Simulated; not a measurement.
## Charge transition levels of Ge started on a N site in β-Si3N4 (first site at 0.665, 0.515, 0.417 in fractions of the cell)

Supercell of 168 atoms (a = 15.249 Å, b = 15.249 Å, c = 8.731 Å, α = 90.00°, β = 90.00°, γ = 120.00°), the single k point (¼, ¼, ¼) without its symmetry partners, the program with PAW and plane waves, without spin–orbit coupling. Each charge state was relaxed with PBEsol; other functionals are single points on PBEsol atoms; where several starts ran, each row takes the lowest. The valence top and gap of the host come from its small cell on a dense mesh, with the band extrema sought between the mesh points, lined up by the mean potential. Energies hold the monopole and alignment terms (assumed dielectric constant 8) and put the Fermi level at the host's valence top.

PBEsol (host gap 4.19 eV):

```csv
charge,energy less that of q = 0 (eV),moment (μB),nearest atoms to the placed atom or the middle of the vacant sites (Å)
0,0.000,1.0,"Si 2.17, Si 2.17, Si 2.18, N 2.83"
−1,2.348,0 (no spin),"Si 2.11, Si 2.11, Si 2.13, Si 2.42"
```

Question: Where do the PBEsol transition levels lie? A level (q/q′) is [E(q′) − E(q)]/(q − q′).

Answer: Among the charges computed, from the valence top: (0/−1) at 2.35 eV.

Question: With a host gap of 5.76 eV, estimate where HSE06 puts the levels of the charges 0, −1.

Answer: Among the charges computed, from the valence top: (0/−1) at 3.30 eV.

HSE06 (host gap 5.76 eV):

```csv
charge,energy less that of q = 0 (eV),moment (μB),nearest atoms to the placed atom or the middle of the vacant sites (Å)
0,0.000,1.0,"Si 2.17, Si 2.17, Si 2.18, N 2.83"
−1,3.298,0 (no spin),"Si 2.11, Si 2.11, Si 2.13, Si 2.42"
```

Question: By HSE06 the formation energies against the elements at the valence top are 8.51 eV (q = 0), 11.81 eV (q = −1). Which of these states is stable with the Fermi level 2.88 eV above the valence top?

Answer: E(q) + q·E_F gives 8.51 eV (q = 0), 8.93 eV (q = −1), so q = 0 (charges beyond the list could lie lower).

Germanium on the nitrogen site gives a deep acceptor level, slightly above mid-gap in both functionals, so it would not supply free holes. Germanium brings one valence electron fewer than nitrogen, which fits the moment of 1.0 μB in the neutral state. Because it is also far less electronegative, the orbital that takes the extra electron is probably of Ge–Si character and lies well above the N 2p states of the valence top.

The three short Ge–Si contacts, 2.17 Å in the neutral state, are well below a normal single bond. This points to a large atom squeezed into a small anion site, and the strain, together with the loss of strong Si–N bonding, helps explain the high formation energy. On electron capture a fourth silicon comes within bonding range at 2.42 Å, which suggests that the added charge is stabilised by a local rearrangement rather than held simply as a lone pair on germanium. With so large a relaxation, optical transition energies could differ markedly from the thermodynamic level.

Wall times, where recorded: PBEsol single point (5 runs, 2 to 168 atoms), 1.9 to 51 s each on 7 to 8 threads, plus one NVIDIA GB300 GPU for 2 of the runs; PBEsol relaxation (2 runs, 168 atoms), 16 to 29 s each on one NVIDIA GB200 GPU, with 8 threads; HSE06 single point (6 runs, 2 to 168 atoms), 33 s to 28 min each on 2 to 8 threads, plus one NVIDIA GB200 or GB300 GPU for 3 of the runs. They ran on 2 to 8 threads of Arm Neoverse V2 (where recorded), plus one NVIDIA GB200 or GB300 GPU for 7 of the runs. This isn't a like-for-like benchmark. Some machines were shared with other jobs. The program was a development build.
